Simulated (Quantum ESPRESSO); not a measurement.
CuO in Quantum ESPRESSO: the effect of dispersion

CuO:

```xyz
2
Lattice="2.5526 0.0000 0.0000 0.0000 2.5526 0.0000 0.0000 0.0000 2.5526" Properties=species:S:1:pos:R:3 pbc="T T T"
Cu    0.0000    0.0000    0.0000
O     1.2763    1.2763    1.2763
```

Measurements of this composition are mostly on another form, of space group No. 15.

Alike in all runs:

| Property | Result |
| --- | --- |
| Program | Quantum ESPRESSO 7.5 |
| Task | phonons |
| Potentials or basis | SSSP 1.3 efficiency PBE |
| Cutoff | 748 eV |
| Density cutoff | 5987 eV |
| k mesh | 10 × 10 × 10 |
| Occupations | cold, width 0.2 eV |
| Spin | no spin polarisation |

Each run relaxes the cell or the atoms first.

```csv
dispersion,functional,relaxed volume (Å³/atom),highest phonon frequency (cm⁻¹)
none,PBE,9.12,134
D2,PBE,8.83,162
D3(BJ) two-body,PBE,?,?
rVV10,rPW86PBE,9.28,132
rev-vdW-DF2,rev-vdW-DF2,8.89,162
```

Question: What does the run with dispersion D3(BJ) two-body give?

Answer: Relaxed volume 8.84 Å³/atom; highest phonon frequency 170 cm⁻¹.

Caveats: the mesh is thin for the phonons of a metal; an odd number of electrons without spin polarisation forces a metal; a magnetic or distorted state may lie lower; the run has no spin polarisation; pairwise dispersion overbinds metals, which lowers pressure and volume (some runs); the potentials were made for another functional, which shifts forces and pressure (some runs).

Time and hardware: 5 timed runs behind this took 4.5 to 8.6 min of wall time each (median 4.6 min), on one thread of Arm Neoverse V1. For example: PBE+D2 phonon run, 4.5 min; PBE phonon run, 4.6 min; rev-vdW-DF2 phonon run, 8.6 min. Each time covers all that its run computed. The hosts were shared, so the times are rough.
